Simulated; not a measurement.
Input

```yaml
crystal:
  lattice:
    - [2.417483396, 0.0, 0.0]
    - [-1.208741698, 2.0936020342, 0.0]
    - [0.0, 0.0, 3.9830847602]
  atoms:
    - { symbol: Ni, position: [0.3333333333, 0.6666666667, 0.25] }
    - { symbol: Ni, position: [0.6666666667, 0.3333333333, 0.75] }
hamiltonian:
  xc: blyp
  pseudopotentials:
    kind: paw
    paw:
      Ni: "pseudopotentials/Ni.paw"
basis:
  ecutwfc: 420
  fft_grid_basis: typed
kpoints:
  mp_grid: { grid: [16, 16, 9], shift: [0, 0, 0] }
magnetization:
  spin_polarized: false
scf:
  occupations: { method: fermi_dirac, width: 0.1 }
  lower_state_search: "off"
output:
  stress: true
```

Terminal output

```
Engine: dft, x86_64-unknown-linux-gnu
Pseudopotentials: kind: paw
Pseudopotential: Ni, paw, valence charge 18, recommended cutoff 420 eV (normal) 
Functional definition: BLYP
  parameter beta = 0.0042
  parameter a = 0.04918
  parameter b = 0.132
  parameter c = 0.2533
  parameter d = 0.349
  exchange = b88_x(beta = beta)
  correlation = lyp_c(a = a, b = b, c = c, d = d)
Crystal: 2 atoms, lattice volume = 20.159 Å³
Basis set: ecut = 420 eV, 379 PW (Γ), exchange–correlation on 36×36×54 points (8 copies of the dense FFT grid, shifted against one another)
Bands: 22, of which v1, the nominal top of the filled ones, is band 18 counted from 1 (17 counted from 0)
Symmetry: 24 space group operations
Space group: P63/mmc (ITA 194), of the structure as read, at distance tolerance 2.7e-5 Å
k-points: 150 of 2304
Non-local potential: Ni, projectors of the file, l = 0: 3, l = 1: 2, l = 2: 3, l = 3: 1
PAW form: soft (Blöchl's): semilocal exchange-correlation on the pseudo side does not see the compensation charge
PAW frozen core: Ni, regenerated for the run's functional, and the local potential with it (the file was generated under x = pbe(κ = 0.804, μ = 0.2195149727645171), c = pbe(β = 0.06672455060314922))
PAW one-centre angular grid: Ni, 590 points (default); XC on 64 Gauss nodes
Initial density: superposition of atomic densities (neutral atoms: chi_scale 0, normalization atom), corrected by the library's trained network
Initial wavefunctions: pseudopotential atomic-orbital guess
Functional: x = b88, c = lyp
SCF iter   1: F=—  HF=-11696.304494 eV  |F-HF|=—  |Δ(HF+E_count)|=         —  Δρ=3.32e-2  dr2=1.39e-1  ethr=1.77e-3  ⟨swp⟩=4.7  Hψ=12154  notcnv=0
SCF iter   2: F=—  HF=-11696.287813 eV  |F-HF|=—  |Δ(HF+E_count)|=   1.67e-2  Δρ=1.65e-2  dr2=3.87e-2  ethr=3.86e-4  ⟨swp⟩=2.0  Hψ=4969  notcnv=0
SCF iter   3: F=—  HF=-11696.281250 eV  |F-HF|=—  |Δ(HF+E_count)|=   6.56e-3  Δρ=3.18e-3  dr2=1.09e-3  ethr=1.08e-4  ⟨swp⟩=1.1  Hψ=3332  notcnv=0
SCF iter   4: F=—  HF=-11696.281032 eV  |F-HF|=—  |Δ(HF+E_count)|=   2.19e-4  Δρ=5.22e-4  dr2=1.12e-5  ethr=3.03e-6  ⟨swp⟩=2.1  Hψ=4925  notcnv=0
SCF iter   5: F=—  HF=-11696.281045 eV  |F-HF|=—  |Δ(HF+E_count)|=   1.36e-5  Δρ=3.83e-4  dr2=6.22e-6  ethr=3.12e-8  ⟨swp⟩=2.0  Hψ=5787  notcnv=0
SCF iter   6: F=-11696.281044 eV  HF=-11696.281044 eV  |F-HF|=5.55e-8  |Δ(HF+E_count)|=   1.44e-6  Δρ=1.68e-5  dr2=2.72e-8  ethr=2.78e-10  ⟨swp⟩=4.4  Hψ=16064  notcnv=0
SCF 1 converged in 6 iterations: F = -11696.281044 eV  dr2 = 2.72e-8
SCF converged after 6 iterations
Free energy (F): -11696.281044 eV
Harris-Foulkes:  -11696.281044 eV  (|F-HF|=5.55e-8)
Internal energy: -11696.102734 eV  (E = F + TS)
E sigma→0 (E₀):  -11696.191889 eV
Entropy (-TS):   -0.178309 eV (-89.155 meV/atom)
Fermi energy:    20.289220 eV
--- Per-component energies (eV) ---
  E_band       = -489.262692
  E_kinetic    = 570.326361
  E_local      = -6627.156278  (includes V_loc(G=0)·N_el)
  E_nonlocal   = 1263.931328
  E_hartree    = 2784.962586
  E_xc         = -167.892597
  E_vxc        = -216.255324  (∫ρ·V_xc dr)
  E_paw        = -3282.450615  (= ΣΔE_a)
  E_vpaw       = -1050.018243  (= ΣTr[D̂ρ^β])
  E_aug_tail   = 0.001040  (compensation charges beyond the density's cutoff)
  E_ewald      = -6237.832233
  E_core_change = 0.007674  (= ΣΔE_core)
  E_smearing   = -0.178309  (= −TS)
  E_closure    = 0.000000  (closes the sum)
  Σ components = -11696.281044   (vs F -11696.281044, Δ=0.00e0)
--- Stress (GPa, compression-positive) ---
       29.657089       0.000000       0.000000
        0.000000      29.657089       0.000000
        0.000000       0.000000      29.605152
  P = ⅓ Tr σ = 29.6398 GPa (296.398 kbar)
```

Time and hardware: the BLYP equation of state behind this (2 atoms in its input) took 2.2 s of wall time on 2 threads (processor not recorded). The program was a development build.
